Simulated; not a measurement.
Level of theory: DFT PBE, scalar-relativistic, plane waves, PAW. All cells share a 420 eV cutoff and Γ-centred k meshes spaced at most about 0.3 Å⁻¹ (about 0.25 or finer for metals, 2π included). No spin polarisation.

All energies are static (0 K, no zero-point motion).

Compare these two cells of Sc2GaAs3, each relaxed at this level.

A.

```xyz
6
Lattice="-1.9107 1.9107 8.5308 1.9107 -1.9107 8.5308 1.9107 1.9107 -8.5308" Properties=species:S:1:pos:R:3 pbc="T T T"
Sc    0.0000    0.0000   11.4067
Sc    0.0000    0.0000    5.6549
Ga    0.0000    0.0000    0.0000
As    0.0000    0.0000   14.1933
As    0.0000    0.0000    2.8682
As    0.0000    0.0000    8.5308
```

B.

```xyz
6
Lattice="3.8389 0.0000 0.0000 -1.9194 3.3245 0.0000 0.0000 0.0000 9.6126" Properties=species:S:1:pos:R:3 pbc="T T T"
Sc    1.9194    1.1082    6.3971
Sc    0.0000    2.2164    3.2155
Ga    0.0000    0.0000    0.0000
As    0.0000    0.0000    4.8063
As    1.9194    1.1082    1.5392
As    0.0000    2.2164    8.0735
```

Question: Which placement of the atoms is lower in energy, and by how much?

Answer: A is lower, by 43 meV/atom. The two share one framework of sites and differ in which element sits where. A has Sc and Ga ordered on rock salt sites, space group I4/mmm (No. 139), 20.8 Å³/atom and no gap on its mesh; B has Sc and Ga ordered on rock salt sites, space group P-3m1 (No. 164), 20.4 Å³/atom and no gap. Counting As atoms around Ga and Sc (those within 1.25 times the shortest such distance or 1.15 times the sum of covalent radii, 1.27 where that leaves under three), A and B both have Sc 6, Ga 6. In A, around Sc lie 6 As at 2.70–2.88 Å; Ga is surrounded by 4 As at 2.70 Å and 2 As at 2.87 Å; around As on a site of symmetry 4mm lie 5 Sc at 2.70–2.79 Å and 1 Ga at 2.87 Å; 1 more site not described. In B, Sc is surrounded by 6 As at 2.73–2.78 Å; around Ga lie 6 As at 2.70 Å; around As on a site of symmetry -3m lie 6 Sc at 2.73 Å; 1 more site not described. Both come from invented guesses.

Cells relaxed within their symmetry can be saddle points.
